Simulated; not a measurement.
Input

```yaml
crystal:
  lattice:
    - [2.4273810165, 0.0, 0.0]
    - [-1.2136905082, 2.102173625, 0.0]
    - [0.0, 0.0, 3.9230481332]
  atoms:
    - { symbol: Co, position: [0.3333333333, 0.6666666667, 0.25], spin: 1.558 }
    - { symbol: Co, position: [0.6666666667, 0.3333333333, 0.75], spin: 1.558 }
hamiltonian:
  xc: lda
  pseudopotentials:
    kind: paw
    paw:
      Co: "pseudopotentials/Co.paw"
basis:
  ecutwfc: 420
  fft_grid_basis: typed
kpoints:
  mp_grid: { grid: [15, 15, 8], shift: [0, 0, 0] }
magnetization:
  spin_polarized: true
scf:
  occupations: { method: cold, width: 0.03 }
  lower_state_search: "off"
output:
  stress: true
  write_density: true
  write_potential: true
  elf: true
  volumetric_format: npy
```

Terminal output

```
Warning: the record states the generating functional pbe (its physics header spells it `PBE`), which answers neither for hamiltonian.xc's functional nor for the lda family's — results may be inconsistent (PPs are generated against a specific XC)
Engine: dft, aarch64-unknown-linux-gnu
Pseudopotentials: kind: paw
Pseudopotential: Co, paw, valence charge 17, recommended cutoff 420 eV (normal) 
Functional definition: SPW92
  exchange = slater_x
  correlation = pw_c
Crystal: 2 atoms, lattice volume = 20.018 Å³
Basis set: ecut = 420 eV, 391 PW (Γ)
Bands: 23, of which v1, the nominal top of the filled ones, is band 17 counted from 1 (16 counted from 0)
Symmetry: 24 space group operations
Space group: P63/mmc (ITA 194), of the structure as read, at distance tolerance 2.7e-5 Å
Magnetic group: BNS 194.263 (UNI 1493), of the structure as read, at distance tolerance 2.7e-5 Å
k-points: 135 of 1800
Non-local potential: Co, projectors of the file, l = 0: 3, l = 1: 2, l = 2: 3, l = 3: 1
PAW form: soft (Blöchl's): semilocal exchange-correlation on the pseudo side does not see the compensation charge
PAW frozen core: Co, regenerated for the run's functional, and the local potential with it (the file was generated under x = pbe(κ = 0.804, μ = 0.2195149727645171), c = pbe(β = 0.06672455060314922))
PAW one-centre angular grid: Co, 590 points (default); XC on 64 Gauss nodes
Initial density: superposition of atomic densities (chi_scale 0.1, normalization cell)
Starting moments: Σ|m| = 3.116 μB on 2 of 2 sites
Initial wavefunctions: pseudopotential atomic-orbital guess
Functional: x = slater, c = lda
iter 1 solved again at ethr=2.01e-3 eV; its pass at ethr=3.10e-3 eV (dr2=6.82e-1 eV) is discarded
SCF iter   1: F=—  HF=-10125.579404 eV  |F-HF|=—  |Δ(HF+E_count)|=         —  Δρ=7.34e-2 (↑1.72e-2 ↓7.34e-2)  dr2=6.82e-1  dr2_m=2.15e-1  M=2.927 μB ∫|m|=2.984 μB  β_m=1.00  ethr=2.01e-3  ⟨swp⟩=1.0  Hψ=32133  notcnv=0
SCF iter   2: F=—  HF=-10125.449623 eV  |F-HF|=—  |Δ(HF+E_count)|=   1.30e-1  S|Δr|=    0.00e0  Δρ=2.12e-2 (↑5.76e-3 ↓2.12e-2)  dr2=7.93e-2  dr2_m=1.29e-2  M=2.929 μB ∫|m|=3.064 μB  β_m=1.00  ethr=2.01e-3  ⟨swp⟩=2.0  Hψ=8871  notcnv=0
SCF iter   3: F=—  HF=-10125.452407 eV  |F-HF|=—  |Δ(HF+E_count)|=   2.78e-3  S|Δr|=    0.00e0  Δρ=6.71e-3 (↑3.63e-3 ↓6.71e-3)  dr2=6.14e-3  dr2_m=3.33e-3  M=2.958 μB ∫|m|=3.112 μB  β_m=1.00  ethr=2.33e-4  ⟨swp⟩=2.3  Hψ=10031  notcnv=0  defer=80
SCF iter   4: F=—  HF=-10125.480459 eV  |F-HF|=—  |Δ(HF+E_count)|=   2.81e-2  S|Δr|=    0.00e0  Δρ=5.88e-3 (↑5.88e-3 ↓1.10e-3)  dr2=2.74e-3  dr2_m=1.86e-3  M=2.990 μB ∫|m|=3.152 μB  β_m=1.00  ethr=1.81e-5  ⟨swp⟩=2.5  Hψ=12742  notcnv=0  defer=147
SCF iter   5: F=—  HF=-10125.501933 eV  |F-HF|=—  |Δ(HF+E_count)|=   2.15e-2  S|Δr|=    0.00e0  Δρ=4.19e-3 (↑4.19e-3 ↓1.02e-3)  dr2=1.16e-3  dr2_m=1.16e-3  M=3.014 μB ∫|m|=3.181 μB  β_m=1.00  ethr=8.06e-6  ⟨swp⟩=2.4  Hψ=9208  notcnv=0  defer=154
SCF iter   6: F=—  HF=-10125.514857 eV  |F-HF|=—  |Δ(HF+E_count)|=   1.29e-2  S|Δr|=    0.00e0  Δρ=1.89e-3 (↑1.89e-3 ↓4.26e-4)  dr2=2.91e-4  dr2_m=2.31e-4  M=3.022 μB ∫|m|=3.194 μB  β_m=1.00  ethr=3.42e-6  ⟨swp⟩=2.1  Hψ=7924  notcnv=0  defer=154
SCF iter   7: F=—  HF=-10125.523085 eV  |F-HF|=—  |Δ(HF+E_count)|=   8.23e-3  S|Δr|=    0.00e0  Δρ=1.16e-3 (↑1.16e-3 ↓2.90e-4)  dr2=9.53e-5  dr2_m=9.22e-5  M=3.026 μB ∫|m|=3.203 μB  β_m=0.30  ethr=8.55e-7  ⟨swp⟩=2.2  Hψ=10024  notcnv=0  defer=154
Mixer restart at iter 7: flushing history
spin-set hold released at iteration 7 (site moments contracting): the magnetisation degrees of freedom join the quasi-Newton model from the next iteration; the mixer history was flushed
SCF iter   8: F=—  HF=-10125.528165 eV  |F-HF|=—  |Δ(HF+E_count)|=   5.08e-3  S|Δr|=    0.00e0  Δρ=1.30e-3 (↑1.30e-3 ↓9.85e-4)  dr2=1.36e-5  dr2_m=2.39e-4  M=3.031 μB ∫|m|=3.211 μB  β_m=0.65  ethr=2.80e-7  ⟨swp⟩=2.2  Hψ=9490  notcnv=0  defer=154
SCF iter   9: F=—  HF=-10125.533816 eV  |F-HF|=—  |Δ(HF+E_count)|=   5.65e-3  S|Δr|=    0.00e0  Δρ=3.24e-3 (↑3.24e-3 ↓1.09e-3)  dr2=5.12e-4  dr2_m=8.36e-4  M=3.062 μB ∫|m|=3.250 μB  β_m=0.82  ethr=4.00e-8  ⟨swp⟩=3.0  Hψ=13660  notcnv=0  defer=154
SCF iter  10: F=—  HF=-10125.534229 eV  |F-HF|=—  |Δ(HF+E_count)|=   4.13e-4  S|Δr|=    0.00e0  Δρ=3.15e-3 (↑1.16e-3 ↓3.15e-3)  dr2=1.87e-3  dr2_m=2.07e-4  M=3.072 μB ∫|m|=3.260 μB  β_m=0.74  ethr=4.00e-8  ⟨swp⟩=3.1  Hψ=15089  notcnv=0  defer=158
SCF iter  11: F=—  HF=-10125.533867 eV  |F-HF|=—  |Δ(HF+E_count)|=   3.62e-4  S|Δr|=    0.00e0  Δρ=1.28e-3 (↑1.28e-3 ↓3.02e-4)  dr2=2.22e-4  dr2_m=5.87e-5  M=3.081 μB ∫|m|=3.271 μB  β_m=0.71  ethr=4.00e-8  ⟨swp⟩=2.8  Hψ=12249  notcnv=0  defer=158
SCF iter  12: F=—  HF=-10125.533828 eV  |F-HF|=—  |Δ(HF+E_count)|=   3.90e-5  S|Δr|=    0.00e0  Δρ=2.80e-4 (↑2.80e-4 ↓1.06e-4)  dr2=1.40e-5  dr2_m=2.01e-6  M=3.078 μB ∫|m|=3.268 μB  β_m=0.85  ethr=4.00e-8  ⟨swp⟩=2.0  Hψ=10719  notcnv=0  defer=157
SCF iter  13: F=—  HF=-10125.533826 eV  |F-HF|=—  |Δ(HF+E_count)|=   2.74e-6  S|Δr|=    0.00e0  Δρ=5.68e-5 (↑5.68e-5 ↓1.37e-5)  dr2=3.46e-7  dr2_m=1.54e-7  M=3.077 μB ∫|m|=3.267 μB  β_m=0.92  ethr=4.00e-8  ⟨swp⟩=2.2  Hψ=7968  notcnv=0  defer=157
SCF iter  14: F=-10125.533826 eV  HF=-10125.533826 eV  |F-HF|=6.11e-10  |Δ(HF+E_count)|=   3.96e-8  S|Δr|=    0.00e0  Δρ=3.97e-6 (↑3.97e-6 ↓2.40e-6)  dr2=1.10e-9  dr2_m=1.63e-9  M=3.077 μB ∫|m|=3.267 μB  ethr=2.94e-10  ⟨swp⟩=7.8  Hψ=40460  notcnv=0
SCF 1 converged in 14 iterations: F = -10125.533826 eV  dr2 = 1.10e-9
this state was not tested for a lower state beside it, because cold or Methfessel-Paxton smearing, or corrected tetrahedra, fill the levels in a way that the test cannot read (fill_not_monotonic; see scf.lower_state_search)
SCF converged after 14 iterations
Magnetization: 3.0769 μB (18.5385 up, 15.4615 down)
Absolute magnetization: 3.2680 μB (∫|ρ↑−ρ↓|, with the PAW one-centre terms)
Spin contamination: 0.0312 ħ² per cell (⟨S²⟩ above its minimum at these occupations)
Per-site moments (μB) at R_I (Å): [(1.5827200761871958, 0.9944275849165145), (1.582720076187196, 0.9944275849165145)]
Free energy (F): -10125.533826 eV
Harris-Foulkes:  -10125.533826 eV  (|F-HF|=6.11e-10)
Internal energy: -10125.533705 eV  (E = F + TS)
E sigma→0 (E₀):  -10125.533785 eV
Entropy (-TS):   -0.000121 eV (-0.060 meV/atom)
Fermi energy:    20.117859 eV
--- Per-component energies (eV) ---
  E_band       = -434.338377
  E_kinetic    = 912.797889
  E_local      = -5441.744054  (includes V_loc(G=0)·N_el)
  E_nonlocal   = 918.477565
  E_hartree    = 2283.276874
  E_xc         = -317.068099
  E_vxc        = -411.648633  (∫ρ·V_xc dr)
  E_paw        = -2905.159616  (= ΣΔE_a)
  E_vpaw       = -978.777978  (= ΣTr[D̂ρ^β])
  E_aug_tail   = 0.000067  (compensation charges beyond the density's cutoff)
  E_ewald      = -5576.950833
  E_core_change = 0.836501  (= ΣΔE_core)
  E_smearing   = -0.000121  (= −TS)
  E_closure    = -0.000000  (closes the sum)
  Σ components = -10125.533826   (vs F -10125.533826, Δ=0.00e0)
--- Stress (GPa, compression-positive) ---
        0.778189       0.000000       0.000000
        0.000000       0.778189       0.000000
        0.000000       0.000000      -0.256847
  P = ⅓ Tr σ = 0.4332 GPa (4.332 kbar)
--- Band table (eV; the first three rows and the last of 270) ---
  k-point 0 ↑: bands = ["-75.1092", "-75.0246", "-38.9675", "-38.5775", "-38.5775", "-38.5143", "-38.5128", "-38.5128", "10.5898", "14.5531", "17.4431", "17.4711", "17.4711", "17.8384", "17.8384", "18.2441", "18.2441", "19.5256", "19.5256", "19.8951", "27.1992", "42.5491", "45.6299"]
  k-point 1 ↑: bands = ["-75.1060", "-75.0278", "-38.9506", "-38.5750", "-38.5750", "-38.5319", "-38.5153", "-38.5153", "10.7582", "14.5218", "17.3949", "17.4230", "17.4230", "17.7882", "17.7882", "18.3576", "18.3576", "19.2957", "19.5168", "19.5168", "28.1148", "42.4667", "44.9787"]
  k-point 2 ↑: bands = ["-75.0968", "-75.0370", "-38.9022", "-38.5818", "-38.5680", "-38.5680", "-38.5223", "-38.5223", "11.2504", "14.3508", "17.2678", "17.3523", "17.3523", "17.6622", "17.6622", "18.1624", "18.6137", "18.6137", "19.4725", "19.4725", "30.2627", "41.6849", "43.1540"]
  k-point 134 ↓: bands = ["-73.1332", "-73.1332", "-37.0681", "-37.0681", "-36.9661", "-36.9661", "-36.7732", "-36.7732", "17.1934", "17.1934", "17.2306", "17.2306", "18.1716", "18.1716", "19.8198", "19.8198", "21.2562", "21.2562", "26.9954", "26.9954", "28.7979", "28.7979", "31.1787"]
```

Command:

```sh
dft run input.yaml --threads 2 --pin off --max-ram 5120MiB --backend cpu --events-out ev --progress --plain --runs-dir out
```

On 2 threads of Arm Neoverse V1 (shared host) this took about 6.8 s of wall time and 13 s of CPU time, with 0.34 GiB at the peak.
